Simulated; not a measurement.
Every step of a relaxation of InSb (wurtzite type)

DFT, PBE, PAW with the program's default frozen-core files, scalar-relativistic; a Γ-centred 9×9×5 k mesh, Fermi–Dirac smearing of 0.05 eV, no spin polarisation. The run relaxes cell and atoms at a target pressure of 22 GPa.

Command: `dft run input.yaml --threads 1 --pin off --max-ram 3584MiB --backend cpu --events-out ev --progress --plain --runs-dir out` It took 68 s on 1 thread of Intel(R) Xeon(R) Platinum 8259CL CPU @ 2.50GHz (Skylake/Cascade Lake) (shared host), peak memory 0.45 GiB.

PAW: frozen-core files, cutoff 420 eV; forces are relaxed below 0.005 eV/Å.

Each step lists its enthalpy F + pV a cell above the last geometry, the pressure, the cell vectors (Å), and Cartesian positions (Å) with forces (eV/Å).

The first step:

```
step 1  dH = 222.61 meV  P = 32.0 GPa
  cell 4.1567 0.0000 0.0000  -2.0783 3.5998 0.0000  0.0000 0.0000 6.7754
  In 0.0000 2.3999 0.0000   0.0000 0.0000 0.0551
  In 2.0783 1.1999 3.3877   0.0000 0.0000 0.0551
  Sb 0.0000 2.3999 2.5475   0.0000 0.0000 -0.0551
  Sb 2.0783 1.1999 5.9352   0.0000 0.0000 -0.0551
```

Spin–orbit coupling is left out, which matters for the heavy atoms.

Q: Where does the relaxation end, and by which steps?

A: After 5 geometries, with conventional a, b, c = 4.216, 4.216, 7.055 Å, at 27.148 Å³/atom (+7.11 % against the start) in space group P6_3mc, with a shortest distance of 2.603 Å. The further steps:
```
step 2  dH = 130.69 meV  P = 15.72 GPa
  cell 4.3174 0.0000 0.0000  -2.1587 3.7390 0.0000  0.0000 0.0000 7.1123
  In 0.0000 2.4926 0.0095   0.0000 0.0000 0.0248
  In 2.1587 1.2463 3.5656   0.0000 0.0000 0.0248
  Sb 0.0000 2.4926 2.6647   0.0000 0.0000 -0.0248
  Sb 2.1587 1.2463 6.2209   0.0000 0.0000 -0.0248
step 3  dH = 1.82 meV  P = 21.3 GPa
  cell 4.2286 0.0000 0.0000  -2.1143 3.6621 0.0000  0.0000 0.0000 7.0517
  In 0.0000 2.4414 0.0197   0.0000 0.0000 0.0552
  In 2.1143 1.2207 3.5455   0.0000 0.0000 0.0552
  Sb 0.0000 2.4414 2.6318   0.0000 0.0000 -0.0552
  Sb 2.1143 1.2207 6.1576   0.0000 0.0000 -0.0552
step 4  dH = 0.04 meV  P = 22.1 GPa
  cell 4.2164 0.0000 0.0000  -2.1082 3.6515 0.0000  0.0000 0.0000 7.0510
  In 0.0000 2.4343 0.0236   0.0000 0.0000 0.0213
  In 2.1082 1.2172 3.5491   0.0000 0.0000 0.0213
  Sb 0.0000 2.4343 2.6276   0.0000 0.0000 -0.0213
  Sb 2.1082 1.2172 6.1531   0.0000 0.0000 -0.0213
step 5  dH = 0.00 meV  P = 22.0 GPa
  cell 4.2157 0.0000 0.0000  -2.1079 3.6509 0.0000  0.0000 0.0000 7.0554
  In 0.0000 2.4340 0.0250   0.0000 0.0000 0.0011
  In 2.1079 1.2170 3.5527   0.0000 0.0000 0.0011
  Sb 0.0000 2.4340 2.6278   0.0000 0.0000 -0.0011
  Sb 2.1079 1.2170 6.1556   0.0000 0.0000 -0.0011
step 6  dH = -2.10 meV  P = 22.0 GPa  (same geometry on a basis chosen anew; earlier energies don't compare to the last digit)
  cell 4.2157 0.0000 0.0000  -2.1079 3.6509 0.0000  0.0000 0.0000 7.0554
  In 0.0000 2.4340 0.0250   0.0000 0.0000 0.0010
  In 2.1079 1.2170 3.5527   0.0000 0.0000 0.0010
  Sb 0.0000 2.4340 2.6278   0.0000 0.0000 -0.0010
  Sb 2.1079 1.2170 6.1556   0.0000 0.0000 -0.0010
```
